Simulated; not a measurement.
# Stability checks on a candidate for Cu3Ni

It was reached by relaxing an invented guess, and it needn't be the stable form of this composition.

These are results of an electronic-structure code, DFT PBE, scalar-relativistic, plane waves, PAW, not measurements. Cutoff 420 eV, Γ-centred 18×14×10 mesh (4-atom cell), Gaussian smearing of 0.10 eV, no spin polarisation.

```cif
data_structure
_symmetry_space_group_name_H-M 'P 1'
_symmetry_Int_Tables_number 1
_cell_length_a 2.5522
_cell_length_b 3.5664
_cell_length_c 5.1071
_cell_angle_alpha 90.000
_cell_angle_beta 90.000
_cell_angle_gamma 90.000
_cell_volume 46.49
loop_
_atom_site_label
_atom_site_type_symbol
_atom_site_fract_x
_atom_site_fract_y
_atom_site_fract_z
_atom_site_occupancy
Cu1 Cu 0.50000 0.50000 0.24618 1
Cu2 Cu 0.00000 0.00000 0.50000 1
Cu3 Cu 0.50000 0.50000 0.75382 1
Ni1 Ni 0.00000 0.00000 0.00000 1
```

Energies over the elements count from the elements' standard structures at the same level, with no fitted energy shifts.

**Question.** These tests were run: energy against the elements; random kick, then relaxation without symmetry; phonons at Γ. What do they show?

**Answer.**

```
                                         test                        result
                  energy against the elements                 +0.01 eV/atom
random kick, then relaxation without symmetry                       returns
                                 phonons at Γ  lowest optical mode 125 cm⁻¹
```

It fails none of these tests outright. Whether a mixture of other phases lies lower isn't tested here. Phonons away from Γ weren't computed. Undecided within the accuracy: energy against the elements.

For metals, differences of a few meV/atom aren't resolved. Trial moments died out on the coarse mesh, so the last step has no spin; another magnetic start might hold. The kick test ran on a coarse mesh. The run for the phonons used a 20×14×10 k mesh and Fermi–Dirac smearing of 0.15 eV.

Wall-clock times, where recorded: PBE single point (4 atoms), 12 s; PBE cell relaxation (2 runs, 4 atoms), 41 s to 2.2 min each; PBE phonon run, 17 min. They ran on one thread of AMD EPYC 9R45 (Zen 5). Launch command: `dft run input.yaml --threads 1 --pin off --max-ram 2560MiB --backend cpu --events-out ev --progress --plain --runs-dir out`. The times give a sense of scale, and aren't a controlled comparison. The hosts were shared with other jobs. The program was a development build.
